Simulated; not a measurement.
The elements of this relaxed trial crystal are hidden behind letters.

```
lattice vectors (Å)
   0.0000    2.9731    2.9731
   2.9731    0.0000    2.9731
   2.9731    2.9731    0.0000
fractional positions
X 0.2500 0.2500 0.2500
X 0.7500 0.7500 0.7500
Z 0.0000 0.0000 0.0000
```

All numbers below come from an electronic-structure code, DFT PBE, scalar-relativistic, plane waves, PAW. Cutoff 420 eV, Γ-centred 10×10×10 mesh (3-atom cell), Gaussian smearing of 0.10 eV, no spin polarisation.

- Space group: Fm-3m (No. 225)
- Conventional cell: a = 5.946 Å
- Volume per atom: 17.52 Å³
- Density: 7.87 g/cm³
- Formation energy: −0.88 eV/atom
- Gap on the 10×10×10 mesh of the 3-atom cell: 0 eV (a metal)

Energies are uncorrected and count from the elements' standard states at the same level.

Task: X is a p-block element of period 3 and Z is a d-block element of period 6. Which elements are they?

Result: X = Al, Z = Pt, so the formula is Al2Pt, here in the fluorite type. Density times volume gives a mean mass of 7.87 × 17.52/1.6605 = 83.0 u per atom, and this set has 83.0 u. Al has 4 Pt at 2.57 Å and 6 Al at 2.97 Å; around Pt lie 8 Al at 2.57 Å. Other sets within the hints have nearly the same mass, so mass alone doesn't settle it; this one was computed.

Spin–orbit coupling, which can matter for Pt, is left out. A later test with randomly moved atoms came back to the same energy, though modes that don't fit the test's cell weren't probed.

Of two of the runs behind this (PBE cell relaxation; inputs of 3 atoms), the shorter took 2 s of wall time and the longer 3.5 s, on one thread of AMD EPYC 9R45 (Zen 5). Launch command: `dft run input.yaml --threads 1 --pin off --max-ram 2560MiB --backend cpu --events-out ev --progress --plain --runs-dir out`. The hosts were shared with other jobs. The program was a development build.
